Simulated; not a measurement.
The calculation used an electronic-structure code, DFT PBE, scalar-relativistic, plane waves, PAW. Cutoff 420 eV, Γ-centred meshes of about 0.25 Å⁻¹ or finer for metals and 0.3 Å⁻¹ for insulators (2π included), Gaussian smearing. No spin polarisation.

Temperature and zero-point effects are left out.

Two relaxed structures of Be₃Te₄:

A.

Space group R-3m:H (No. 166). a = 3.876 Å, b = 3.876 Å, c = 38.363 Å, α = 90.00°, β = 90.00°, γ = 120.00°
```tsv
atom	site	symmetry	x	y	z
Be	6c	3m	0.3333	0.6667	0.8990
Be	3a	-3m	0.0000	0.0000	0.0000
Te	6c	3m	0.3333	0.6667	0.7901
Te	6c	3m	0.3333	0.6667	0.9625
```

B.

Space group P6_3/m (No. 176). a = 10.667 Å, b = 10.667 Å, c = 3.932 Å, α = 90.00°, β = 90.00°, γ = 120.00°
```json
{"atom": "Be", "site": "6h", "symmetry": "m..", "x": "0.4028", "y": "0.1791", "z": "0.7500"}
{"atom": "Te", "site": "2c", "symmetry": "-6..", "x": "0.6667", "y": "0.3333", "z": "0.7500"}
{"atom": "Te", "site": "6h", "symmetry": "m..", "x": "0.9662", "y": "0.3194", "z": "0.2500"}
```

Question: Which would you expect to be lower, and how large is the difference?

Answer: They are level within the accuracy (5 meV/atom apart, with B the lower in these runs). A has space group R-3m (No. 166), 23.8 Å³/atom and no gap on its mesh; B has space group P6_3/m (No. 176), 27.7 Å³/atom and no gap. Counting Te atoms around Be (those within 1.25 times the shortest such distance or 1.15 times the sum of covalent radii; a slash parts the counts of unlike sites), A has Be 4/6 and B has Be 4. Both come from trial cells of a structure search, whose lowest cell (Pmm2, 26.6 Å³/atom) lies 127 meV/atom below the lower of the two.

For metals, differences of a few meV/atom aren't resolved. Weakly bound directions are ill-defined at this level, which has no dispersion term (R-3m), and this can change margins and order among such cells. Spin–orbit coupling, which can matter for Te, is left out. Cells relaxed within their symmetry can be saddle points. Some candidate types were left out of the draw beforehand, so a known form may be missing.

Time and hardware: 3 of the runs behind this (PBE cell relaxation; inputs of 7 to 14 atoms) took 2.2 to 6.5 min of wall time each, on 1 to 4 threads of AMD EPYC 7R43 (Zen 3). Launch command of the longest: `dft run input.yaml --threads 1 --pin off --max-ram 2560MiB --backend cpu --events-out ev --progress --plain --runs-dir out`. The hosts were shared with other jobs. The program was a development build.
